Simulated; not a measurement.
Level of theory: DFT PBE, scalar-relativistic, plane waves, PAW. Settings: cutoff 420 eV, Γ-centred meshes spaced at most about 0.3 Å⁻¹, and about 0.25 Å⁻¹ or finer for metals (2π included), Gaussian smearing. No spin polarisation.

These are static total energies at zero pressure.

Two relaxed structures of AlIn5Sb6:

A.

```xyz
12
Lattice="4.6399 0.0000 0.0000 0.0000 4.6399 0.0000 0.0000 0.0000 19.7088" Properties=species:S:1:pos:R:3 pbc="T T T"
Al    0.0000    0.0000    0.0000
In    0.0000    0.0000   13.2086
In    2.3199    2.3199   16.5596
In    2.3199    2.3199    3.1492
In    0.0000    0.0000    6.5003
In    2.3199    2.3199    9.8544
Sb    2.3199    0.0000   18.2486
Sb    0.0000    2.3199    1.4602
Sb    2.3199    0.0000    4.8238
Sb    0.0000    2.3199    8.1772
Sb    2.3199    0.0000   11.5316
Sb    0.0000    2.3199   14.8850
```

B.

```xyz
12
Lattice="4.6418 0.0000 0.0000 -2.3209 4.0199 0.0000 0.0000 0.0000 22.7602" Properties=species:S:1:pos:R:3 pbc="T T T"
Al    0.0000    2.6799    7.5851
In    0.0000    0.0000    0.0616
In    0.0000    2.6799   18.9686
In    2.3209    1.3400   15.1152
In    0.0000    0.0000   11.2665
In    2.3209    1.3400    3.9164
Sb    0.0000    2.6799   21.8366
Sb    2.3209    1.3400   17.9831
Sb    0.0000    0.0000   14.1317
Sb    0.0000    2.6799   10.2805
Sb    2.3209    1.3400    6.7973
Sb    0.0000    0.0000    2.9288
```

Task: Which arrangement of the elements on these sites is preferred, and by what margin?

Result: They are level within the accuracy (3 meV/atom apart, with A the lower in these runs). The two share one framework of sites and differ in which element sits where. A has Al and In ordered on zinc blende sites, space group P-4m2 (No. 115), 35.4 Å³/atom and no gap on its mesh; B has Al and In ordered on zinc blende sites, space group P3m1 (No. 156), 35.4 Å³/atom and no gap. Counting Sb atoms around Al and In (those within 1.25 times the shortest such distance or 1.15 times the sum of covalent radii, 1.27 where that leaves under three), A and B both have Al 4, In 4. In A, Al has 4 Sb at 2.74 Å; In on a site of symmetry 2mm has 4 Sb at 2.86 Å; Sb on its first site has 2 Al at 2.74 Å and 2 In at 2.87 Å; 4 more sites not described. In B, around Al lie 4 Sb at 2.70–2.79 Å; In on its first site is surrounded by 4 Sb at 2.86–2.87 Å; Sb on its first site is surrounded by 4 In at 2.86–2.87 Å; 9 more sites not described. Both come from invented guesses.

For metals, differences of a few meV/atom aren't resolved. Spin–orbit coupling, which can matter for Sb, is left out. The zero gap of P-4m2, P3m1 may come from the functional, which often closes small gaps. Cells relaxed within their symmetry can be saddle points.
